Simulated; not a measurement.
input.yaml

```yaml
crystal:
  lattice:
    - [4.665877109, 0.0, 0.0]
    - [-2.3329385545, 4.0407681073, 0.0]
    - [0.0, 0.0, 2.8601826678]
  atoms:
    - { symbol: Nb, position: [0.0, 0.0, 0.0] }
    - { symbol: Nb, position: [0.3333333333, 0.6666666667, 0.5] }
    - { symbol: Nb, position: [0.6666666667, 0.3333333333, 0.5] }
hamiltonian:
  xc: r2scan
  pseudopotentials:
    kind: paw
    paw:
      Nb: "pseudopotentials/Nb.paw"
basis:
  ecutwfc: 500
  fft_grid_basis: typed
kpoints:
  mp_grid: { grid: [8, 8, 11], shift: [0, 0, 0] }
magnetization:
  spin_polarized: false
scf:
  occupations: { method: fermi_dirac, width: 0.1 }
relax:
  max_steps: 60
  f_tol: 0.01
  cell: {}
output:
  write_density: true
  write_potential: true
  elf: true
  volumetric_format: npy
```

Terminal output

```
Engine: dft, x86_64-unknown-linux-gnu
Pseudopotentials: kind: paw
Pseudopotential: Nb, paw, valence charge 13, recommended cutoff 500 eV (meta_gga) 
Functional definition: r2SCAN
  parameter k0 = 0.174
  parameter k1 = 0.065
  parameter a1 = 4.9479
  exchange = r2scan_x(k0 = k0, k1 = k1, a1 = a1)
  correlation = r2scan_c
Crystal: 3 atoms, lattice volume = 53.925 Å³
Basis set: ecut = 500 eV, 1385 PW (Γ), exchange–correlation on 144×144×96 points (64 copies of the dense FFT grid, shifted against one another)
Bands: 24, of which v1, the nominal top of the filled ones, is band 20 counted from 1 (19 counted from 0)
Symmetry: 24 space group operations
Space group: P6/mmm (ITA 191), of the structure as read, at distance tolerance 3.8e-5 Å
k-points: 60 of 704
Non-local potential: Nb, projectors of the file, l = 0: 3, l = 1: 2, l = 2: 2, l = 3: 1
PAW form: soft (Blöchl's): semilocal exchange-correlation on the pseudo side does not see the compensation charge
PAW frozen core: Nb, regenerated for the run's functional (the file was generated under x = pbe(κ = 0.804, μ = 0.2195149727645171), c = pbe(β = 0.06672455060314922))
PAW one-centre angular grid: Nb, 590 points (default); XC on 160 Gauss nodes
Initial density: superposition of atomic densities (neutral atoms: chi_scale 0, normalization atom), corrected by the library's trained network
Initial wavefunctions: pseudopotential atomic-orbital guess
Functional: x = r2scan, c = r2scan; τ floored in thin density (d = 2e-4 eV/Å³)
SCF iter   1: F=—  HF=-13689.994515 eV  |F-HF|=—  |Δ(HF+E_count)|=         —  Δρ=1.56e-2  dr2=2.20e-1  dr2_τ=3.73e-2  ethr=1.77e-3  ⟨swp⟩=5.0  Hψ=5843  notcnv=0
SCF iter   2: F=—  HF=-13689.982122 eV  |F-HF|=—  |Δ(HF+E_count)|=   1.24e-2  Δρ=6.89e-3  dr2=1.24e-2  dr2_τ=9.21e-3  ethr=5.65e-4  ⟨swp⟩=1.8  Hψ=1999  notcnv=0
SCF iter   3: F=—  HF=-13689.987076 eV  |F-HF|=—  |Δ(HF+E_count)|=   4.95e-3  Δρ=4.11e-3  dr2=1.25e-2  dr2_τ=1.05e-3  ethr=3.18e-5  ⟨swp⟩=2.0  Hψ=2307  notcnv=0
SCF iter   4: F=—  HF=-13689.987357 eV  |F-HF|=—  |Δ(HF+E_count)|=   2.81e-4  Δρ=1.05e-3  dr2=6.11e-4  dr2_τ=4.88e-5  ethr=3.18e-5  ⟨swp⟩=2.0  Hψ=1805  notcnv=0
SCF iter   5: F=—  HF=-13689.987501 eV  |F-HF|=—  |Δ(HF+E_count)|=   1.44e-4  Δρ=2.34e-4  dr2=1.11e-5  dr2_τ=1.27e-6  ethr=1.57e-6  ⟨swp⟩=2.0  Hψ=1860  notcnv=0
SCF iter   6: F=—  HF=-13689.987515 eV  |F-HF|=—  |Δ(HF+E_count)|=   1.39e-5  Δρ=4.81e-5  dr2=6.24e-7  dr2_τ=5.39e-8  ethr=2.83e-8  ⟨swp⟩=2.1  Hψ=2363  notcnv=0
SCF iter   7: F=-13689.987515 eV  HF=-13689.987515 eV  |F-HF|=2.60e-8  |Δ(HF+E_count)|=   4.57e-7  Δρ=9.33e-6  dr2=5.33e-8  dr2_τ=7.16e-9  ethr=2.56e-10  ⟨swp⟩=8.0  Hψ=8901  notcnv=0
...
basis re-selected at this cell: Δ(F+E_penalty+E_count) = -1.259e-3 eV, ΔP = +0.006 GPa vs the last step (what re-selecting the basis moved, of the pressure what is left beyond the Pulay correction that the steps carried, after the strain that the cell walked since its last selection, with what the two solves' SCF thresholds leave and, on support functions, any second-order correction that the steps lacked; it is no measure of the basis error at this ecutwfc). The dense FFT grid was sized anew with the basis: this SCF ran on 36×36×20 points, the steps before it on 36×36×24, so part of this shift can come from that change (see relax.cell in the input reference). This SCF's stress stands 2.94e-2 GPa from its target on what of the cell is left free (relax.cell.stress_tol is 5.00e-2 GPa) and its largest allowed force component is 2.41e-16 eV/Å (relax.f_tol is 1.00e-2 eV/Å): within both
SCF converged after 7 iterations
Free energy (F): -13690.353469 eV
Harris-Foulkes:  -13690.353469 eV  (|F-HF|=3.64e-12)
Internal energy: -13690.251898 eV  (E = F + TS)
E sigma→0 (E₀):  -13690.302684 eV
Entropy (-TS):   -0.101571 eV (-33.857 meV/atom)
Fermi energy:    17.573229 eV
--- Per-component energies (eV) ---
  E_band       = -252.566014
  E_kinetic    = 1181.782766
  E_local      = -2129.870692  (includes V_loc(G=0)·N_el)
  E_nonlocal   = 359.059764
  E_hartree    = 663.246056
  E_xc         = -508.677835
  E_vxc        = -709.638746  (∫ρ·V_xc dr)
  E_paw        = -9270.918072  (= ΣΔE_a)
  E_vpaw       = -325.018069  (= ΣTr[D̂ρ^β])
  E_aug_tail   = 0.000013  (compensation charges beyond the density's cutoff)
  E_vtau       = 44.626824  (kinetic-family band-sum trace: ∫τ·v_τ [+ j·A + Jᵃ·Aᵃ] dr)
  E_ewald      = -3984.296607
  E_core_change = -0.577292  (= ΣΔE_core)
  E_smearing   = -0.101571  (= −TS)
  E_closure    = 0.000000  (closes the sum)
  Σ components = -13690.353469   (vs F -13690.353469, Δ=0.00e0)
--- Forces (eV/Å), atoms counted from 1 ---
  atom   1  Nb     0.00000000    -0.00000000     0.00000000
  atom   2  Nb     0.00000000     0.00000000    -0.00000000
  atom   3  Nb    -0.00000000    -0.00000000     0.00000000
  max |Σ_I F_I| component: 5.55e-17 eV/Å
--- Stress (GPa, compression-positive) ---
        0.024992       0.000000       0.000000
        0.000000       0.024992      -0.000000
        0.000000      -0.000000      -0.029420
  P = ⅓ Tr σ = 0.0069 GPa (0.069 kbar)
--- Band table (eV; the first three rows and the last of 60) ---
  k-point 0: bands = ["-38.9131", "-38.6946", "-38.6613", "-14.5421", "-14.5421", "-14.3110", "-14.3110", "-13.5773", "-13.5773", "-13.3530", "-13.1435", "-13.1427", "11.1373", "14.0299", "15.8285", "16.1904", "16.1904", "16.2682", "16.2682", "16.4660", "18.2769", "18.2769", "20.7434", "20.7434"]
  k-point 1: bands = ["-38.8919", "-38.6791", "-38.6436", "-14.5236", "-14.5236", "-14.2834", "-14.2834", "-13.5746", "-13.5746", "-13.4959", "-13.2920", "-13.2814", "11.3997", "14.4180", "16.0942", "16.0942", "16.0993", "16.0993", "16.3194", "16.8536", "18.2934", "18.2934", "20.4334", "20.4334"]
  k-point 2: bands = ["-38.8342", "-38.6379", "-38.5958", "-14.4735", "-14.4735", "-14.2060", "-14.2060", "-13.8676", "-13.6808", "-13.6412", "-13.5701", "-13.5701", "12.1061", "15.4338", "15.5895", "15.5895", "15.7997", "15.7997", "17.7177", "18.0131", "18.3662", "18.3662", "19.6027", "19.6027"]
  k-point 59: bands = ["-38.5495", "-38.5229", "-38.5119", "-14.9709", "-14.9090", "-14.8539", "-14.2783", "-14.0343", "-13.9214", "-13.8421", "-13.8142", "-13.5273", "13.4152", "14.7677", "15.1150", "15.2882", "15.7440", "16.3275", "17.2906", "17.7851", "18.4214", "18.6211", "19.3983", "21.3888"]
--- Relaxed structure (5 steps of the walk, 5 accepted, 1 SCFs on fresh bases) ---
  F+E_penalty+E_count = -13690.35346912 eV   max|allowed force component| = 2.405e-16 eV/Å   (the final SCF, on the basis selected at the relaxed cell)
  cell:  # Å, volume = 55.1393 Å³
    - [4.878145784102927, -4.757076248747618e-34, -4.915645457039205e-33]
    - [-2.4390728920514637, 4.224598172397094, 2.4578227285196026e-33]
    - [-2.916087740475889e-33, 0.0, 2.6755988071106307]
  atoms:
    - { symbol: Nb, position: [-1.0255872420589691e-34, 4.3690598803701087e-35, -4.7462462303749337e-35] }
    - { symbol: Nb, position: [0.33333333333333337, 0.6666666666666667, 0.5] }
    - { symbol: Nb, position: [0.6666666666666667, 0.33333333333333337, 0.5] }
```

Launched by

```sh
dft run input.yaml --threads 1 --pin off --max-ram 3584MiB --backend cpu --events-out ev --progress --plain --runs-dir out
```

On 1 thread of Intel(R) Xeon(R) Platinum 8259CL CPU @ 2.50GHz (Skylake/Cascade Lake) (shared host) this took about 80 s of wall time and 78 s of CPU time.
